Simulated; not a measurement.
ZrS2, CdCl2 type at its r2SCAN+rVV10 geometry, in a plane-wave code. The base run uses PBE on a modest mesh; each further run changes one setting, sensibly or not. Doubtful ones may also carry a cap on iterations. All numbers are computed, and spin polarisation is off unless an edit sets a moment.

Base input:
```yaml
crystal:
  lattice:
    - [1.8394582235, 1.0620117005, 5.9893517699]
    - [-1.8394582235, 1.0620117005, 5.9893517699]
    - [0.0, -2.124023401, 5.9893517699]
  atoms:
    - { symbol: Zr, position: [0.0, 0.0, 0.0] }
    - { symbol: S, position: [0.2532313292, 0.2532313292, 0.2532313292] }
    - { symbol: S, position: [0.7467686708, 0.7467686708, 0.7467686708] }
kpoints:
  mp_grid: { grid: [6, 6, 6] }
hamiltonian:
  xc: pbe
scf:
  occupations: { method: fixed }
  n_extra_bands: 4
output:
  forces: true
  stress: true
  eigenvalues: true
```

Base results:
```
Basis set: ecut = 420 eV, 1401 PW (Γ), FFT grids on a1−a3, a2−a3, a3
Symmetry: 12 space group operations
Space group: R-3m (ITA 166)
k-points: 32 of 216
SCF converged after 6 iterations
Free energy (F): -5992.607197 eV
Fermi energy:    6.624547 eV
--- Forces (eV/Å), atoms counted from 1 ---
  atom   1  Zr      0.00000      0.00000      0.00000
  atom   2  S       0.00000      0.00000    -0.02438
  atom   3  S       0.00000      0.00000      0.02438
--- Stress (GPa, compression-positive) ---
        1.041655       0.000000       0.000000
        0.000000       1.041655       0.000000
        0.000000       0.000000       1.857023
  P = ⅓ Tr σ = 1.3134 GPa (13.134 kbar)
```
The gap over this mesh is 0.851 eV.

Command: `dft run input.yaml --threads 4 --pin off --max-ram 3686MiB --backend cpu --events-out ev --progress --plain --runs-dir out`. Wall time 1.4 s on 4 threads of Arm Neoverse N1, on a shared host, load about 0.9 per core; peak host memory 0.36 GiB.

Question: The input is altered as follows. How does the run end?
```yaml
hamiltonian:
  pseudopotentials: { kind: nc }
```

Answer: Another set of potentials replaces the default one; the cutoff becomes 898 eV and the cell holds 24 electrons (base 24). Stress and gap stay as in the base. Totals and absolute levels hang on the potentials; gap and stress can be compared.
```
Basis set: ecut = 897.975746 eV, 4247 PW (Γ), FFT grids on a1−a3, a2−a3, a3
SCF converged after 9 iterations
Free energy (F): -1980.634117 eV
Fermi energy:    6.673596 eV
--- Forces (eV/Å), atoms counted from 1 ---
  atom   1  Zr      0.00000      0.00000      0.00000
  atom   2  S       0.00000      0.00000    -0.02199
  atom   3  S       0.00000      0.00000      0.02199
--- Stress (GPa, compression-positive) ---
        1.026514       0.000000       0.000000
        0.000000       1.026514       0.000000
        0.000000       0.000000       1.836527
  P = ⅓ Tr σ = 1.2965 GPa (12.965 kbar)
--- Band table (eV; the first three rows and the last of 32) ---
  k-point 0: bands = […, 2.3969, 3.9025, 3.9025, 6.6131, 6.6131, 6.6736, 8.2494, 8.2494, 9.1992, 11.7846]
  k-point 1: bands = […, 2.7623, 3.6900, 4.0466, 5.2263, 6.0385, 6.6086, 8.3688, 9.0092, 9.5123, 11.2089]
  k-point 2: bands = […, 3.0538, 3.6428, 4.0079, 4.1623, 5.6790, 5.7189, 8.1310, 9.7469, 10.1624, 11.7367]
  k-point 31: bands = […, 3.3898, 3.9448, 3.9448, 5.0458, 6.4900, 6.4900, 8.2706, 8.2706, 9.3105, 11.8900]
```

Question: Predict the outcome of this edit.
```yaml
scf:
  occupations: { method: methfessel_paxton, width: 0.2 }
```

Answer: Energy, stress and gap stay within 1 meV an atom, 0.1 GPa and 0.005 eV of the base. The term −TS is +0.1 meV an atom, of a sign that arises since this scheme's broadening is partly negative.

Question: The input is altered as follows. How does the run end?
```yaml
scf:
  occupations: { method: fermi_dirac, width: 0.2 }
```

Answer: The free energy moves by -2.6 meV an atom, the mean stress by -0.01 GPa and the gap on the mesh by +0.012 eV (to 0.864). The term −TS is -11.6 meV an atom. The width begins to be felt.
```
SCF converged after 6 iterations
Free energy (F): -5992.615113 eV
Internal energy: -5992.580225 eV  (E = F + TS)
E sigma→0 (E₀):  -5992.597669 eV
Entropy (-TS):   -0.034889 eV (-11.630 meV/atom)
Fermi energy:    7.096902 eV
--- Forces (eV/Å), atoms counted from 1 ---
  atom   1  Zr      0.00000      0.00000      0.00000
  atom   2  S       0.00000      0.00000    -0.04300
  atom   3  S       0.00000      0.00000      0.04300
--- Stress (GPa, compression-positive) ---
        1.002989       0.000000       0.000000
        0.000000       1.002989       0.000000
        0.000000       0.000000       1.896388
  P = ⅓ Tr σ = 1.3008 GPa (13.008 kbar)
```

Question: These lines are set or replaced. What follows?
```yaml
kpoints:
  mp_grid: { grid: [6, 6, 6], shift: [0.5, 0.5, 0.5] }
```

Answer: The free energy moves by 0.0 meV an atom, the mean stress by 0.00 GPa and the gap on the mesh by +0.066 eV (to 0.917). The gap changes mostly because other points are sampled; a mesh that misses a band edge overestimates it.
```
k-points: 28 of 216
SCF converged after 6 iterations
Free energy (F): -5992.607200 eV
Fermi energy:    6.597260 eV
--- Forces (eV/Å), atoms counted from 1 ---
  atom   1  Zr      0.00000      0.00000      0.00000
  atom   2  S       0.00000      0.00000    -0.02439
  atom   3  S       0.00000      0.00000      0.02439
--- Stress (GPa, compression-positive) ---
        1.041580       0.000000       0.000000
        0.000000       1.041580       0.000000
        0.000000       0.000000       1.856780
  P = ⅓ Tr σ = 1.3133 GPa (13.133 kbar)
```

Question: These lines are set or replaced. What follows?
```yaml
scf:
  mixing: { preconditioner: kerker }
```

Answer: It converges in 7 iterations against the base's 6. This key steers the way to the solution, not the solution: the results stay as they were.

Question: Predict the outcome of this edit.
```yaml
scf:
  occupations: { method: gaussian, width: 0.05 }
```

Answer: Energy, stress and gap stay within 1 meV an atom, 0.1 GPa and 0.005 eV of the base. The width is small against the gap, so it doesn't matter.
